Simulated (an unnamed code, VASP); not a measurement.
**Two plane-wave programs on FePt**

Contents of INCAR:

```
PREC = Accurate
ENCUT = 600
EDIFF = 1E-7
ISMEAR = 0
SIGMA = 0.1
LREAL = F
LASPH = T
NELM = 150
ALGO = Fast
ISIF = 3
LWAVE = F
LCHARG = F
ISPIN = 2
MAGMOM = 4 0
LORBIT = 11
LMAXMIX = 4
GGA = PE
IBRION = 2
NSW = 90
EDIFFG = -0.04
```

The input KPOINTS:

```
Automatic mesh
0
Gamma
  6 6 6
```

Contents of POSCAR:

```
FePt
1.0
    2.9752993600      0.0000000000      0.0000000000
   -1.4876496800      2.5766848300      0.0000000000
    0.0000000000      0.0000000000      2.8965876900
Fe Pt
1 1
Direct
    0.6666666700      0.3333333300      0.5000000000
    0.0000000000      0.0000000000      0.0000000000
```

Input for the unnamed code:

```yaml
crystal:
  lattice:
    - [2.97529936, 0.0, 0.0]
    - [-1.48764968, 2.57668483, 0.0]
    - [0.0, 0.0, 2.89658769]
  atoms:
    - { symbol: Fe, position: [0.66666667, 0.33333333, 0.5], spin: 4.0 }
    - { symbol: Pt, position: [0.0, 0.0, 0.0] }
basis:
  ecutwfc: 420
kpoints:
  mp_grid: { grid: [6, 6, 6] }
hamiltonian:
  xc: pbe
scf:
  occupations: { method: gaussian, width: 0.1 }
  lower_state_search: "off"
output:
  forces: true
  stress: true
  eigenvalues: true
  populations: true
magnetization:
  spin_polarized: true
relax:
  adjacent_minimum: "off"
  f_tol: 0.04
  max_steps: 70
  cell: { stress_tol: 0.4 }
```

Change from the starting cell: species swapped into the WC type (P-6m2, No. 187).

Alike in both runs: task relaxation of cell and atoms; functional PBE; k mesh 6 × 6 × 6; occupations gaussian, width 0.1 eV; collinear spin.

|  | VASP | unnamed code |
| --- | --- | --- |
| version | VASP 6.6.1 | unnamed code |
| potentials or method | VASP PAW PBE potentials, release 64 (Fe, Pt) | scalar-relativistic, plane waves, PAW |
| plane-wave cutoff (eV) | 600 | 420 |
| valence electrons in the cell | 18 | 34 |

|  | VASP | unnamed code | unnamed code less VASP |
| --- | --- | --- | --- |
| gap on the k mesh at the Fermi level, each at its own relaxed structure (eV) | none | none | - |
| net moment per atom (μB) | 1.57 | 1.57 | +0.008 |
| size of the moment on the site where the two differ most (μB) | 2.88 | 2.93 | +0.050 |
| relaxed volume (Å³/atom) | 14.02 | 14.08 | +0.060 |
| relaxed cell length with the largest relative difference (Å) | 4.400 | 4.411 | +0.0114 |
| energy change over the relaxation (meV/atom) | -1726 | -1751 | -25.5 |

Site moments also hang on the region over which each program counts them. A gap of «none» marks a metal or a gap that the smearing closes. The two sets of potentials don't hold the same shells in valence.

Caveats: the k mesh is coarse (spacing up to 0.41 Å⁻¹), so the values aren't converged; the volume moved by over 15 % (VASP). The runs have no spin-orbit coupling, so splittings on Pt are missing.

Cost of the runs:

- unnamed code: 82 s of wall time on 1 thread of an Arm Neoverse V2, started by `dft run input.yaml --threads 1 --pin off --max-ram 2560MiB --backend cpu --events-out ev --progress --plain --runs-dir out`.

Each time is that of a single run on a host shared with other jobs, which can slow it. The unnamed code's time covers its whole relaxation, of 20 steps. The unnamed code was a development build. These times show the scale of the cost.
